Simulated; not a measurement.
Forms of CuRh5: one energy to predict

These are results of an electronic-structure code, DFT PBE, scalar-relativistic, plane waves, PAW, not measurements. Settings: cutoff 420 eV, Γ-centred meshes spaced at most about 0.3 Å⁻¹, and about 0.25 Å⁻¹ or finer for metals (2π included), Gaussian smearing. No spin polarisation.

These are static total energies at zero pressure. Rows are sorted by volume; energies count from the lowest form computed. Coordination counts all near atoms (those within 1.25 times the shortest distance at each site).

| row | form | source | atoms | coordination | V (Å³/atom) | gap on mesh (eV) | ΔE (meV/atom) |
| --- | --- | --- | --- | --- | --- | --- | --- |
| 1 | P4/mmm | invented | 6 | Cu 12, Rh 12 | 13.8 | 0 | 21 |
| 2 | P-3m1 | invented | 12 | Cu 12, Rh 12 | 13.8 | 0 | 0 |
| 3 | P-3m1 | invented | 6 | Cu 12, Rh 12 | 13.8 | 0 | ? |
| 4 | C2/m | invented | 6 | Cu 12, Rh 12 | 13.8 | 0 | 37 |
| 5 | P-62m | invented | 6 | Cu 12, Rh 12 | 13.8 | 0 | 71 |
| 6 | P-6m2 | invented | 6 | Cu 12, Rh 12 | 13.8 | 0 | 43 |

The cell of row 3:

```
CELL_PARAMETERS angstrom
2.70082 0.00000 0.00000
-1.35041 2.33898 0.00000
0.00000 0.00000 13.09458
ATOMIC_POSITIONS crystal
Cu 0.00000 0.00000 0.00000
Rh 0.66667 0.33333 0.83666
Rh 0.33333 0.66667 0.66895
Rh 0.33333 0.66667 0.16334
Rh 0.66667 0.33333 0.33105
Rh 0.00000 0.00000 0.50000
```

Problem. How far above the lowest form does the open row lie?

Solution. 9 meV/atom, which puts it above row 2 and below row 1. Counting all near atoms, row 3 and the lowest form (row 2) both have Cu 12, Rh 12.

An observed structure of this formula, if there is one, may be missing.

The k mesh leaves some 4 meV/atom of noise in the energy of each metallic cell. Cells relaxed within their symmetry can be saddle points. Some types were kept out of the candidates beforehand, so the set may lack a known form.
